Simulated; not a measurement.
# Two states of FeO

```
Fe O
1.0
     2.16773    2.16773    0.00000
    -2.16773    2.16773    0.00000
     0.00000    0.00000    4.33546
Fe O
2 2
Direct
  0.00000 0.00000 0.00000
  0.50000 0.50000 0.50000
  0.00000 0.00000 0.50000
  0.50000 0.50000 0.00000
```

Level: PBE, with U_eff = 6.15 eV on Fe d (all-electron-ortho-atomic projectors); 420 eV; 7×7×5 Γ-centred mesh; fermi-dirac occupations (width 0.0499 eV); the program, fixed geometry.

State A: Fe1 up, Fe2 down (collinear spin). State B: Fe1 up, Fe2 up (collinear spin).

Q: Which state is lower, and how do they differ?

A: State B is lower by 2.1 meV an atom at zero smearing.

```tsv
state	free energy (meV/atom)	largest moment in a small sphere (μB)	net moment (μB/cell)	gap on mesh (eV)	pressure (GPa)	largest force (eV/Å)
A	2.1	3.51	0.00	1.59	11.9	0.00
B	0.0	3.52	8.00	1.24	11.8	0.00
```

Origin: a known structure type with other elements, at an estimated volume, so it need not be a known compound. Caveats: atoms or cell far from equilibrium; gaps of Fe, Co and Ni magnets come out low on these datasets; an odd or shifted mesh can miss the band edges, so this level's true gap may be smaller.

Cost: of two timed runs behind this (inputs of 4 atoms), the shorter took 40 s of wall time and the longer 90 s, on one thread (processor not recorded). The program was a development build.
